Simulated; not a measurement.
Theory: DFT PBE, scalar-relativistic, plane waves, PAW. Cutoff 420 eV, Γ-centred meshes of about 0.25 Å⁻¹ or finer for metals and 0.3 Å⁻¹ for insulators (2π included), Gaussian smearing. No spin polarisation.

These are static total energies at zero pressure.

Compare these two cells of Ti6Mo, each relaxed at this level.

A.

```
CELL_PARAMETERS angstrom
0.00000 4.01640 4.01640
4.01640 0.00000 4.01640
4.01640 4.01640 0.00000
ATOMIC_POSITIONS crystal
Ti 0.50000 0.00000 0.00000
Ti 0.00000 0.50000 0.50000
Ti 0.00000 0.50000 0.00000
Ti 0.50000 0.00000 0.50000
Ti 0.00000 0.00000 0.50000
Ti 0.50000 0.50000 0.00000
Mo 0.50000 0.50000 0.50000
```

B.

```
CELL_PARAMETERS angstrom
5.30810 0.00000 0.00000
0.00000 5.30810 0.00000
0.00000 0.00000 4.59769
ATOMIC_POSITIONS crystal
Ti 0.50000 0.00000 0.50000
Ti 0.00000 0.50000 0.50000
Ti 0.24313 0.24313 0.00000
Ti 0.75687 0.75687 0.00000
Ti 0.75687 0.24313 0.00000
Ti 0.24313 0.75687 0.00000
Mo 0.00000 0.00000 0.50000
```

Question: Which form is favoured at zero pressure, and by what margin per atom?

Answer: A is lower, by 12 meV/atom. A has space group Fm-3m (No. 225), 18.5 Å³/atom and no gap on its mesh; B has space group P4/mmm (No. 123), 18.5 Å³/atom and no gap. Counting all near atoms (those within 1.25 times the shortest distance at each site; a plus sign parts nearer from farther groups; a slash parts the counts of unlike sites), A has Ti 10, Mo 12 and B has Ti 10/2+8, Mo 4+8. Even the lower one lies +0.35 eV/atom against the reference forms of the elements (uncorrected), so neither is stable at this level. In A, around Ti lie 2 Mo at 2.84 Å and 8 Ti at 2.84 Å; Mo is surrounded by 12 Ti at 2.84 Å. In B, around Ti on a site of symmetry mmm lie 2 Mo at 2.65 Å and 8 Ti at 2.97 Å; Ti on a site of symmetry m2m has 4 Ti at 2.58–2.73 Å, 2 Mo at 2.94 Å and 4 Ti at 2.97 Å; Mo is surrounded by 4 Ti at 2.65 Å and 8 Ti at 2.94 Å. Both come from trial cells of a structure search, whose lowest cell (Cmcm, 17.5 Å³/atom) lies 239 meV/atom below the lower of the two.

The k mesh leaves some 4 meV/atom of noise in the energy of each metallic cell. A magnetic state wasn't ruled out in cells without spin, among them P4/mmm. Trial moments fell under 0.15 μB along the way in Fm-3m; another start might hold them. With atoms moved at random, B (by 122 meV/atom) fell into a lower structure. A had no clear such test and can be a saddle point. Some structure types and database cells were kept out of the candidates from the start, so a known form may be missing.

Wall time of the runs, where recorded: PBE single point (2 runs, 7 atoms), 10 to 19 s each on one thread; PBE cell relaxation (3 runs, 7 to 14 atoms), 24 to 82 s each on 1 to 4 threads. They ran on Intel Xeon 6975P-C (Granite Rapids). Launch command of the longest: `dft run input.yaml --threads 4 --pin off --max-ram 10240MiB --backend cpu --events-out ev --progress --plain --runs-dir out`. Each time covers all that its run computed. The hosts were shared, and the program was a development build.
